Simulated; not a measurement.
## What a trial cell of BPd6 relaxes into

The calculation used DFT PBE, scalar-relativistic, plane waves, PAW. Cutoff 420 eV, Γ-centred k mesh, Gaussian smearing, no spin polarisation in the final step.

This is the end of a relaxation of cell and atoms.

```xyz
7
Lattice="0.0000 3.9575 3.9575 3.9575 0.0000 3.9575 3.9575 3.9575 0.0000" Properties=species:S:1:pos:R:3 pbc="T T T"
B     0.0000    0.0000    0.0000
Pd    2.0405    3.9575    3.9575
Pd    5.8744    3.9575    3.9575
Pd    3.9575    2.0405    3.9575
Pd    3.9575    5.8744    3.9575
Pd    3.9575    3.9575    2.0405
Pd    3.9575    3.9575    5.8744
```

The zero of energy is the elements' standard structures at the same level; no fitted shifts are applied.

(1) What space group does it have?

(2) How far does it lie from the elements in energy?

(3) Is it a metal?

Results:

(1) Fm-3m (No. 225). Conventional cell: a = 7.915 Å. B has 6 Pd at 2.04 Å; Pd is coordinated by 1 B at 2.04 Å.

(2) 0.20 eV/atom.

(3) Yes, bands cross the Fermi level on the 8×8×8 mesh.

The final run used a 8×8×8 mesh on its 7-atom cell and 0.10 eV smearing. For metals, differences of a few meV/atom aren't resolved. The cell came from a trial start, so BPd6 may not exist in this structure.

Cost: 2 runs of about 1.6 core-minutes in all, on Arm Neoverse V1 (shared hosts).